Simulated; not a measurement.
# La2SeO2 (P-3m1): the equilibrium volume, part 2 of 2

Aim: the volume at which the pressure of La2SeO2 (P-3m1) vanishes. The cell was built by placing the elements on the sites of a structure type; the runs don't test whether it is the stable form.

DFT PBE, scalar-relativistic, plane waves, PAW. Earlier steps stand in the parts before.

## (4) Full relaxation

The input, input.yaml:

```yaml
crystal:
  lattice:
    - [4.0940946639, 0.0, 0.0]
    - [-2.0470473319, 3.5455899844, 0.0]
    - [0.0, 0.0, 7.1909311037]
  atoms:
    - { symbol: La, position: [0.3333333333, 0.6666666667, 0.2882283879] }
    - { symbol: La, position: [0.6666666667, 0.3333333333, 0.7117716121] }
    - { symbol: O, position: [0.3333333333, 0.6666666667, 0.6244303774] }
    - { symbol: O, position: [0.6666666667, 0.3333333333, 0.3755696226] }
    - { symbol: Se, position: [0.0, 0.0, 0.0] }
basis:
  ecutwfc: 420
kpoints:
  mp_grid: { grid: [9, 9, 4] }
hamiltonian:
  xc: pbe
scf:
  occupations: { method: gaussian, width: 0.02 }
output:
  forces: true
  stress: true
  eigenvalues: true
relax:
  adjacent_minimum: "off"
  f_tol: 0.01
  max_steps: 50
  cell: { stress_tol: 0.1 }
```

Run with:

```
$ dft run input.yaml --threads 8 --pin off --max-ram 14336MiB --backend cpu --events-out ev --progress --plain --runs-dir out
```

Log:

```text
Warning: RAYON_NUM_THREADS=8 ignored (pool sized by the plan → 8); use --threads N
Engine: dft, x86_64-unknown-linux-gnu
Pseudopotentials: kind: paw
Pseudopotential: La, paw, valence charge 11, recommended cutoff 420 eV (normal), La.paw
Pseudopotential: O, paw, valence charge 6, recommended cutoff 420 eV (normal), O.paw
Pseudopotential: Se, paw, valence charge 16, recommended cutoff 420 eV (normal), Se.paw
Functional definition: PBE
  parameter kappa = 0.804
  parameter beta = 0.06672455060314922
  exchange = pbe_x(kappa = kappa, mu = beta*pi^2/3)
  correlation = pbe_c(beta = beta)
Crystal: 5 atoms, lattice volume = 104.383 Å³
Basis set: ecut = 420 eV, 2029 PW (Γ), exchange–correlation on 60×60×100 points (8 copies of the dense FFT grid, shifted against one another)
Bands: 30, of which v1, the nominal top of the filled ones, is band 25 counted from 1 (24 counted from 0)
Symmetry: 12 space group operations
Space group: P-3m1 (ITA 164), of the structure as read, at distance tolerance 4.7e-5 Å
k-points: 43 of 324
Non-local potential: La, projectors of the file, l = 0: 3, l = 1: 2, l = 2: 2, l = 3: 3
Non-local potential: O, projectors of the file, l = 0: 2, l = 1: 2, l = 2: 1
Non-local potential: Se, projectors of the file, l = 0: 2, l = 1: 2, l = 2: 3, l = 3: 1
PAW form: soft (Blöchl's): semilocal exchange-correlation on the pseudo side does not see the compensation charge
PAW one-centre angular grid: La, 590 points (default); XC on 64 Gauss nodes
PAW one-centre angular grid: O, 110 points (default); XC on 64 Gauss nodes
PAW one-centre angular grid: Se, 590 points (default); XC on 64 Gauss nodes
Initial density: superposition of atomic densities (neutral atoms: chi_scale 0, normalization atom), corrected by the library's trained network
Initial wavefunctions: pseudopotential atomic-orbital guess
Functional: x = pbe(κ = 0.804, μ = 0.2195149727645171), c = pbe(β = 0.06672455060314922)
SCF iter   1: F=—  HF=-19114.674635 eV  |F-HF|=—  |Δ(HF+E_count)|=         —  Δρ=2.25e-3  dr2=2.10e-3  ethr=1.77e-3  ⟨swp⟩=6.7  Hψ=5646  notcnv=0
preconditioner: auto → Resta (q_TF=auto, 2.413 Å⁻¹)  ε∞=4.4  [insulator: Δε(μ)=2.419 eV  Ē_g=11.857 eV  σ=0.020 eV  W_gap=1.00  n_scr=22 (ndim 8)  ℏωp=21.8 eV  f_vac=0.023  D(μ)=0.00/eV (n_scr^D=0)  ε∞_Penn≈4.4]
SCF iter   2: F=—  HF=-19114.676739 eV  |F-HF|=—  |Δ(HF+E_count)|=   2.10e-3  Δρ=1.24e-3  dr2=5.70e-4  ethr=4.20e-6  ⟨swp⟩=2.9  Hψ=2978  notcnv=0  defer=41
SCF iter   3: F=—  HF=-19114.677971 eV  |F-HF|=—  |Δ(HF+E_count)|=   1.23e-3  Δρ=2.45e-4  dr2=7.71e-5  ethr=1.14e-6  ⟨swp⟩=2.0  Hψ=2389  notcnv=0  defer=41
SCF iter   4: F=—  HF=-19114.678073 eV  |F-HF|=—  |Δ(HF+E_count)|=   1.01e-4  Δρ=9.02e-5  dr2=1.54e-5  ethr=1.54e-7  ⟨swp⟩=2.0  Hψ=2322  notcnv=0  defer=41
SCF iter   5: F=—  HF=-19114.678094 eV  |F-HF|=—  |Δ(HF+E_count)|=   2.13e-5  Δρ=7.08e-5  dr2=5.79e-6  ethr=3.07e-8  ⟨swp⟩=2.0  Hψ=1949  notcnv=0  defer=41
SCF iter   6: F=—  HF=-19114.678096 eV  |F-HF|=—  |Δ(HF+E_count)|=   2.33e-6  Δρ=4.88e-5  dr2=2.23e-6  ethr=1.16e-8  ⟨swp⟩=2.0  Hψ=2019  notcnv=0  defer=41
SCF iter   7: F=-19114.678096 eV  HF=-19114.678096 eV  |F-HF|=6.81e-8  |Δ(HF+E_count)|=   1.12e-7  Δρ=9.16e-6  dr2=9.57e-8  ethr=2.00e-10  ⟨swp⟩=11.5  Hψ=6945  notcnv=0
SCF 1 converged in 7 iterations: F = -19114.678096 eV  dr2 = 9.57e-8
relax step   1: F+E_penalty+E_count = -19114.67809649 eV  Δ(F+E_penalty+E_count) = +0.000e0 eV  max|allowed force component| = 2.145e-2 eV/Å  Δτ_max = 0.0000 Å  P = +0.212 GPa  Ω = 104.383 Å³  (7 SCF iters, dr2 threshold 1.00e-7 eV, accepted)
Crystal: 5 atoms, lattice volume = 104.925 Å³
Initial density: handed on by an earlier stage of this run
Initial wavefunctions: those handed on with the density
iter 1 solved again at ethr=3.23e-7 eV; its pass at ethr=3.10e-3 eV (dr2=1.62e-4 eV) is discarded
SCF iter   1: F=—  HF=-19114.677441 eV  |F-HF|=—  |Δ(HF+E_count)|=         —  Δρ=3.39e-4  dr2=1.56e-4  ethr=3.23e-7  ⟨swp⟩=2.1  Hψ=8764  notcnv=0
preconditioner: auto → Resta (q_TF=auto, 2.411 Å⁻¹)  ε∞=4.4  [insulator: Δε(μ)=2.410 eV  Ē_g=11.840 eV  σ=0.020 eV  W_gap=1.00  n_scr=22 (ndim 8)  ℏωp=21.8 eV  f_vac=0.026  D(μ)=0.00/eV (n_scr^D=0)  ε∞_Penn≈4.4]
SCF iter   2: F=—  HF=-19114.677463 eV  |F-HF|=—  |Δ(HF+E_count)|=   2.18e-5  Δρ=1.81e-4  dr2=4.48e-5  ethr=3.13e-7  ⟨swp⟩=2.9  Hψ=1920  notcnv=0
SCF iter   3: F=—  HF=-19114.677460 eV  |F-HF|=—  |Δ(HF+E_count)|=   3.15e-6  Δρ=7.53e-5  dr2=6.33e-6  ethr=8.97e-8  ⟨swp⟩=2.0  Hψ=1965  notcnv=0
SCF iter   4: F=—  HF=-19114.677460 eV  |F-HF|=—  |Δ(HF+E_count)|=   7.43e-8  Δρ=4.26e-5  dr2=1.79e-6  ethr=1.27e-8  ⟨swp⟩=2.0  Hψ=2363  notcnv=0
SCF iter   5: F=—  HF=-19114.677460 eV  |F-HF|=—  |Δ(HF+E_count)|=   3.48e-7  Δρ=1.09e-5  dr2=2.47e-7  ethr=3.57e-9  ⟨swp⟩=2.0  Hψ=1690  notcnv=0
SCF iter   6: F=-19114.677460 eV  HF=-19114.677460 eV  |F-HF|=5.94e-8  |Δ(HF+E_count)|=   1.75e-7  Δρ=4.63e-6  dr2=3.71e-8  ethr=4.08e-10  ⟨swp⟩=8.2  Hψ=6126  notcnv=0
SCF 2 converged in 6 iterations: F = -19114.677460 eV  dr2 = 3.71e-8
relax step   2: F+E_penalty+E_count = -19114.67746046 eV  Δ(F+E_penalty+E_count) = +6.360e-4 eV  max|allowed force component| = 1.497e-2 eV/Å  Δτ_max = 0.0023 Å  P = -0.264 GPa  Ω = 104.925 Å³  energy of the carried Pulay correction = -7.609e-4 eV  (6 SCF iters, dr2 threshold 2.04e-7 eV, accepted)
Crystal: 5 atoms, lattice volume = 104.677 Å³
iter 1 solved again at ethr=6.32e-8 eV; its pass at ethr=3.10e-3 eV (dr2=3.16e-5 eV) is discarded
SCF iter   1: F=—  HF=-19114.677989 eV  |F-HF|=—  |Δ(HF+E_count)|=         —  Δρ=1.37e-4  dr2=2.87e-5  ethr=6.32e-8  ⟨swp⟩=2.4  Hψ=8762  notcnv=0
preconditioner: auto → Resta (q_TF=auto, 2.412 Å⁻¹)  ε∞=4.4  [insulator: Δε(μ)=2.410 eV  Ē_g=11.842 eV  σ=0.020 eV  W_gap=1.00  n_scr=22 (ndim 8)  ℏωp=21.8 eV  f_vac=0.026  D(μ)=0.00/eV (n_scr^D=0)  ε∞_Penn≈4.4]
SCF iter   2: F=—  HF=-19114.678032 eV  |F-HF|=—  |Δ(HF+E_count)|=   4.36e-5  Δρ=7.27e-5  dr2=7.44e-6  ethr=5.73e-8  ⟨swp⟩=3.0  Hψ=1981  notcnv=0
SCF iter   3: F=—  HF=-19114.678031 eV  |F-HF|=—  |Δ(HF+E_count)|=   8.76e-7  Δρ=1.83e-5  dr2=4.71e-7  ethr=1.49e-8  ⟨swp⟩=2.0  Hψ=1978  notcnv=0
SCF iter   4: F=-19114.678032 eV  HF=-19114.678032 eV  |F-HF|=8.35e-8  |Δ(HF+E_count)|=   2.46e-7  Δρ=1.24e-5  dr2=2.09e-7  ethr=5.09e-10  ⟨swp⟩=7.8  Hψ=6403  notcnv=0
SCF 3 converged in 4 iterations: F = -19114.678032 eV  dr2 = 2.09e-7
relax step   3: F+E_penalty+E_count = -19114.67803159 eV  Δ(F+E_penalty+E_count) = -5.711e-4 eV  max|allowed force component| = 1.208e-2 eV/Å  Δτ_max = 0.0009 Å  P = -0.039 GPa  Ω = 104.677 Å³  energy of the carried Pulay correction = -4.130e-4 eV  (4 SCF iters, dr2 threshold 2.55e-7 eV, accepted)
Crystal: 5 atoms, lattice volume = 104.636 Å³
iter 1 solved again at ethr=3.33e-8 eV; its pass at ethr=3.10e-3 eV (dr2=1.66e-5 eV) is discarded
SCF iter   1: F=—  HF=-19114.678058 eV  |F-HF|=—  |Δ(HF+E_count)|=         —  Δρ=1.14e-4  dr2=1.93e-5  ethr=3.33e-8  ⟨swp⟩=2.3  Hψ=8573  notcnv=0
preconditioner: auto → Resta (q_TF=auto, 2.412 Å⁻¹)  ε∞=4.4  [insulator: Δε(μ)=2.408 eV  Ē_g=11.846 eV  σ=0.020 eV  W_gap=1.00  n_scr=22 (ndim 8)  ℏωp=21.8 eV  f_vac=0.026  D(μ)=0.00/eV (n_scr^D=0)  ε∞_Penn≈4.4]
SCF iter   2: F=—  HF=-19114.678106 eV  |F-HF|=—  |Δ(HF+E_count)|=   4.82e-5  Δρ=5.02e-5  dr2=3.30e-6  ethr=3.33e-8  ⟨swp⟩=2.0  Hψ=1865  notcnv=0
SCF iter   3: F=—  HF=-19114.678106 eV  |F-HF|=—  |Δ(HF+E_count)|=   5.37e-8  Δρ=3.28e-5  dr2=1.15e-6  ethr=6.61e-9  ⟨swp⟩=2.0  Hψ=1939  notcnv=0
SCF iter   4: F=—  HF=-19114.678106 eV  |F-HF|=—  |Δ(HF+E_count)|=   1.22e-7  Δρ=8.43e-6  dr2=8.20e-8  ethr=2.31e-9  ⟨swp⟩=2.0  Hψ=1673  notcnv=0
SCF iter   5: F=-19114.678106 eV  HF=-19114.678106 eV  |F-HF|=6.95e-9  |Δ(HF+E_count)|=   7.98e-8  Δρ=1.93e-6  dr2=7.05e-9  ethr=1.83e-11  ⟨swp⟩=4.4  Hψ=5961  notcnv=0
SCF 4 converged in 5 iterations: F = -19114.678106 eV  dr2 = 7.05e-9
relax step   4: F+E_penalty+E_count = -19114.67810584 eV  Δ(F+E_penalty+E_count) = -7.425e-5 eV  max|allowed force component| = 8.996e-3 eV/Å  Δτ_max = 0.0007 Å  P = +0.015 GPa  Ω = 104.636 Å³  energy of the carried Pulay correction = -3.556e-4 eV  (5 SCF iters, dr2 threshold 9.13e-9 eV, accepted)
Initial wavefunctions: pseudopotential atomic-orbital guess (no wavefunctions were taken with the density)
iter 1 solved again at ethr=3.99e-8 eV; its pass at ethr=3.10e-3 eV (dr2=1.99e-5 eV) is discarded
SCF iter   1: F=—  HF=-19114.678266 eV  |F-HF|=—  |Δ(HF+E_count)|=         —  Δρ=7.08e-5  dr2=1.44e-7  ethr=3.99e-8  ⟨swp⟩=3.9  Hψ=9548  notcnv=0
preconditioner: auto → Resta (q_TF=auto, 2.412 Å⁻¹)  ε∞=4.4  [insulator: Δε(μ)=2.410 eV  Ē_g=11.846 eV  σ=0.020 eV  W_gap=1.00  n_scr=22 (ndim 8)  ℏωp=21.8 eV  f_vac=0.026  D(μ)=0.00/eV (n_scr^D=0)  ε∞_Penn≈4.4]
SCF iter   2: F=—  HF=-19114.678400 eV  |F-HF|=—  |Δ(HF+E_count)|=   1.33e-4  Δρ=3.58e-5  dr2=3.83e-8  ethr=2.88e-10  ⟨swp⟩=2.0  Hψ=2302  notcnv=0
SCF iter   3: F=—  HF=-19114.678427 eV  |F-HF|=—  |Δ(HF+E_count)|=   2.73e-5  Δρ=5.77e-6  dr2=1.05e-8  ethr=7.66e-11  ⟨swp⟩=2.1  Hψ=1737  notcnv=0
SCF iter   4: F=—  HF=-19114.678427 eV  |F-HF|=—  |Δ(HF+E_count)|=   4.82e-7  Δρ=8.40e-7  dr2=5.86e-10  ethr=2.11e-11  ⟨swp⟩=2.0  Hψ=2059  notcnv=0
SCF iter   5: F=-19114.678427 eV  HF=-19114.678427 eV  |F-HF|=1.55e-9  |Δ(HF+E_count)|=  2.26e-10  Δρ=4.16e-7  dr2=1.68e-10  ethr=1.00e-12  ⟨swp⟩=6.7  Hψ=5395  notcnv=0
SCF 5 converged in 5 iterations: F = -19114.678427 eV  dr2 = 1.68e-10
relax step   5: F+E_penalty+E_count = -19114.67842742 eV  Δ(F+E_penalty+E_count) = -3.216e-4 eV  max|allowed force component| = 8.983e-3 eV/Å  Δτ_max = 0.0000 Å  P = +0.021 GPa  Ω = 104.636 Å³  stress off target by 2.79e-2 GPa  SCF on the basis re-selected at this cell (its energy is not comparable with the rows above)  (5 SCF iters)
basis re-selected at this cell: Δ(F+E_penalty+E_count) = -3.216e-4 eV, ΔP = +0.006 GPa vs the last step (what re-selecting the basis moved, of the pressure what is left beyond the Pulay correction that the steps carried, after the strain that the cell walked since its last selection, with what the two solves' SCF thresholds leave and, on support functions, any second-order correction that the steps lacked; it is no measure of the basis error at this ecutwfc). This SCF's stress stands 2.79e-2 GPa from its target on what of the cell is left free (relax.cell.stress_tol is 1.00e-1 GPa) and its largest allowed force component is 8.98e-3 eV/Å (relax.f_tol is 1.00e-2 eV/Å): within both
SCF converged after 5 iterations
Free energy (F): -19114.678427 eV
Harris-Foulkes:  -19114.678427 eV  (|F-HF|=1.55e-9)
Internal energy: -19114.678427 eV  (E = F + TS)
E sigma→0 (E₀):  -19114.678427 eV
Fermi energy:    10.681821 eV
--- Per-component energies (eV) ---
  E_band       = -406.303290
  E_kinetic    = 854.411598
  E_local      = -3820.836748  (includes V_loc(G=0)·N_el)
  E_nonlocal   = -308.229723
  E_hartree    = 1716.677483
  E_xc         = -533.354496
  E_vxc        = -585.317086  (∫ρ·V_xc dr)
  E_paw        = -13060.574564  (= ΣΔE_a)
  E_vpaw       = 20.309703  (= ΣTr[D̂ρ^β])
  E_aug_tail   = 0.004212  (compensation charges beyond the density's cutoff)
  E_ewald      = -3962.776190
  E_smearing   = -0.000000  (= −TS)
  E_closure    = -0.000000  (closes the sum)
  Σ components = -19114.678427   (vs F -19114.678427, Δ=0.00e0)
--- Forces (eV/Å), atoms counted from 1 ---
  atom   1  La     0.00000000     0.00000000    -0.00678699
  atom   2  La    -0.00000000     0.00000000     0.00678699
  atom   3  O      0.00000000     0.00000000    -0.00898313
  atom   4  O     -0.00000000    -0.00000000     0.00898313
  atom   5  Se     0.00000000     0.00000000     0.00000000
  max |Σ_I F_I| component: 4.86e-17 eV/Å
--- Stress (GPa, compression-positive) ---
        0.027875      -0.000000      -0.000000
       -0.000000       0.027875      -0.000000
       -0.000000      -0.000000       0.007285
  P = ⅓ Tr σ = 0.0210 GPa (0.210 kbar)
--- Band table (eV; the first three rows and the last of 43) ---
  k-point 0: bands = ["-36.1561", "-36.1539", "-36.1539", "-36.1338", "-36.1338", "-21.5180", "-21.3895", "-8.1588", "-7.1407", "-5.0953", "-5.0953", "-4.9417", "-4.9417", "-4.9047", "-4.6212", "-1.2519", "6.3586", "6.3586", "6.5881", "6.5881", "6.6079", "6.8575", "8.8586", "9.3708", "9.3708", "11.8867", "13.0881", "13.0881", "13.1181", "13.3145"]
  k-point 1: bands = ["-36.1561", "-36.1539", "-36.1539", "-36.1338", "-36.1338", "-21.5149", "-21.3928", "-8.1453", "-7.1438", "-5.1068", "-5.0943", "-5.0943", "-4.9426", "-4.9426", "-4.3962", "-1.3031", "6.2906", "6.2906", "6.5336", "6.6440", "6.6440", "7.1725", "8.5240", "9.4229", "9.4229", "12.0487", "12.9882", "13.1194", "13.1194", "13.3089"]
  k-point 2: bands = ["-36.1561", "-36.1539", "-36.1539", "-36.1338", "-36.1338", "-21.5115", "-21.3963", "-8.1314", "-7.1472", "-5.2249", "-5.0932", "-5.0932", "-4.9436", "-4.9436", "-4.2538", "-1.3554", "6.2403", "6.2403", "6.5019", "6.6819", "6.6819", "7.7390", "7.9097", "9.4769", "9.4769", "12.2789", "12.7554", "13.1478", "13.1478", "13.3007"]
  k-point 42: bands = ["-36.1559", "-36.1540", "-36.1540", "-36.1337", "-36.1337", "-21.3693", "-21.3693", "-8.4689", "-8.4689", "-5.6130", "-5.4834", "-5.1123", "-5.1123", "-3.6728", "-3.6728", "-1.2391", "6.4556", "6.4556", "6.7001", "7.1539", "7.1539", "8.1449", "8.1767", "8.5626", "8.5626", "12.2549", "12.9661", "13.1638", "13.1638", "13.2451"]
--- Relaxed structure (4 steps of the walk, 4 accepted, 1 SCFs on fresh bases) ---
  F+E_penalty+E_count = -19114.67842742 eV   max|allowed force component| = 8.983e-3 eV/Å   (the final SCF, on the basis selected at the relaxed cell)
  cell:  # Å, volume = 104.6361 Å³
    - [4.100244456367529, -2.891074448188917e-11, 6.955516498794098e-20]
    - [-2.0501222281587266, 3.5509158609550506, 6.95551649879369e-20]
    - [1.221677661128999e-19, 2.1160077795127287e-19, 7.186731849657263]
  atoms:
    - { symbol: La, position: [0.33333333333333326, 0.6666666666666666, 0.2884752377402963] }
    - { symbol: La, position: [0.6666666666666665, 0.3333333333333333, 0.7115247622597035] }
    - { symbol: O, position: [0.33333333333333326, 0.6666666666666666, 0.6240858142775546] }
    - { symbol: O, position: [0.6666666666666665, 0.3333333333333333, 0.3759141857224452] }
    - { symbol: Se, position: [1.1448288194978257e-35, 1.2165198524332265e-35, 9.046412684396119e-21] }
```

Run time: 3 s. Hardware: 8 threads of AMD EPYC 9R45 (Zen 5), shared host; peak memory 0.7 GiB.

Relaxation path:

```csv
step,energy from step 1 (meV/atom),largest force component (eV/Å),pressure (GPa),volume (Å³/atom)
1,0.0,0.021,0.21,20.877
2,0.1,0.015,-0.26,20.985
3,0.0,0.012,-0.04,20.935
4,0.0,0.009,0.01,20.927
5,-0.1,0.009,0.02,20.927
```

Step 1 is the start. Step 5 repeats the geometry before it on a plane-wave basis chosen anew for the final cell, which shifts the energy by -0.1 meV/atom.

In short: volume 20.927 Å³/atom, pressure 0.02 GPa, gap on the mesh 2.41 eV.

## (5) The way to zero pressure

```
step  level   mesh  relaxed  volume (Å³/atom)  pressure (GPa)
   2    PBE  6×6×4  nothing            19.679            7.09
   3    PBE  6×6×4      all            20.877            0.21
   4    PBE  9×9×4      all            20.927            0.02
```

The cell before and after:

| cell as typed | before | after | change |
| --- | --- | --- | --- |
| a (Å) | 4.005 | 4.100 | +2.4 % |
| b (Å) | 4.005 | 4.100 | +2.4 % |
| c (Å) | 7.083 | 7.187 | +1.5 % |
| volume (Å³/atom) | 19.679 | 20.927 | +6.3 % |
| shortest distance (Å) | 2.379 | 2.412 | +1.4 % |
| space group | P-3m1 | P-3m1 | same |

## (6) Results

This closing draws on all 2 parts. Changes of volume or cell count from the first structure of part 1.

```
         quantity                                                                       value
           volume                                                              20.927 Å³/atom
         pressure                                                                    0.02 GPa
conventional cell  a = 4.100 Å, b = 4.100 Å, c = 7.187 Å, α = 90.00°, β = 90.00°, γ = 120.00°
  gap on the mesh                                                                     2.41 eV
```

In words: Over the 3 runs shown the cell moved from 19.68 to 20.93 Å³/atom, a change of +6.3 %, where the pressure is zero within 0.02 GPa.

These are semilocal Kohn-Sham gaps, which aren't the measured quantity. Such gaps usually fall short of the measured ones. Spin-orbit coupling is left out, though the cell holds La; it can move the gap.
